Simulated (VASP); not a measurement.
Here is a VASP 6.6.1 calculation.

File INCAR:

```
ALGO     = Normal         # electronic algorithm
EDIFF    = 1E-6           # SCF threshold, eV
ENCUT    = 520            # plane-wave cutoff, eV
GGA      = PE             # functional
ISIF     = 2              # what is computed and relaxed
ISMEAR   = 0              # smearing method
ISPIN    = 2              # spin polarisation
LASPH    = True           # aspherical terms in the spheres
LCHARG   = False          # write CHGCAR
LMAXMIX  = 4              # l up to which the mixer works
LORBIT   = 11             # projections on sites
LREAL    = False          # projectors in reciprocal space
LWAVE    = False          # write WAVECAR
MAGMOM   = 1 0            # initial moments
NBANDS   = 20             # bands
NELM     = 150            # most SCF steps
PREC     = Accurate       # precision mode
SIGMA    = 0.1            # smearing width, eV
```

KPOINTS

```
k-points
0
Gamma
  6 6 6
```

The input POSCAR:

```
TiSe
1.0
    3.2965957800      0.0000000000      0.0000000000
    0.0000000000      3.2965957800      0.0000000000
    0.0000000000      0.0000000000      3.2965957800
Ti Se
1 1
Direct
    0.0000000000      0.0000000000      0.0000000000
    0.5000000000      0.5000000000      0.5000000000
```

Potentials or basis: VASP PAW PBE potentials, release 64 (Ti_sv, Se).

The run is started by

```console
$ cat potpaw_PBE.64/Ti_sv/POTCAR potpaw_PBE.64/Se/POTCAR > POTCAR
$ mpirun -np 1 vasp_std > vasp.out
```

(1) Estimate the pressure.

(2) What does it give for the band gap on the k mesh?

Results:

(1) -8.1 GPa.

(2) none (metal or under the smearing width).

Cost: the PBE single point behind this (2 atoms in its input) took 19 s (wall time) on one MPI rank of AMD EPYC 9R14 (Zen 4). The host was shared with other jobs.
